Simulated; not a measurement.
# Is this Mo4W stable against decomposition?

Method: DFT PBE, scalar-relativistic, plane waves, PAW. All cells share a 420 eV cutoff and Γ-centred k meshes spaced at most about 0.3 Å⁻¹ (about 0.25 or finer for metals, 2π included). No spin polarisation.

The zero of energy is the elements' standard structures at the same level; no fitted shifts are applied.

These are static total energies at zero pressure. For metals, differences of a few meV/atom aren't resolved. These runs have no spin–orbit coupling, which can matter for W.

The competitors are the elements and 1 reference phase of this chemical system (from databases or known types: MoW), relaxed at the same level; other known phases may be missing.

The candidate was reached from: Mo and W ordered on bcc sites.

```cif
data_structure
_symmetry_space_group_name_H-M 'I4/m'
_symmetry_Int_Tables_number 87
_cell_length_a 7.0794
_cell_length_b 7.0794
_cell_length_c 3.1647
_cell_angle_alpha 90.000
_cell_angle_beta 90.000
_cell_angle_gamma 90.000
_cell_volume 158.61
loop_
_atom_site_label
_atom_site_type_symbol
_atom_site_symmetry_multiplicity
_atom_site_Wyckoff_symbol
_atom_site_fract_x
_atom_site_fract_y
_atom_site_fract_z
_atom_site_occupancy
Mo1 Mo 8 h 0.19993 0.60020 0.00000 1
W1 W 2 a 0.00000 0.00000 0.00000 1
```

Question: Where does it stand against these competitors?

Answer: Too close to call. Its formation energy is -0.001 eV/atom. The lowest competing mixture at this composition is this:

```tsv
phase	space group	source	share of atoms	ΔE_f (eV/atom)
Mo	-	element	0.6000	0.000
MoW	Cmmm (No. 65)	Materials Project	0.4000	-0.002
```

The mixture lies at -0.001 eV/atom, and the candidate lies level with it within the noise. The candidate matches no cell in the subsets of the Crystallography Open Database and the Materials Project at hand.
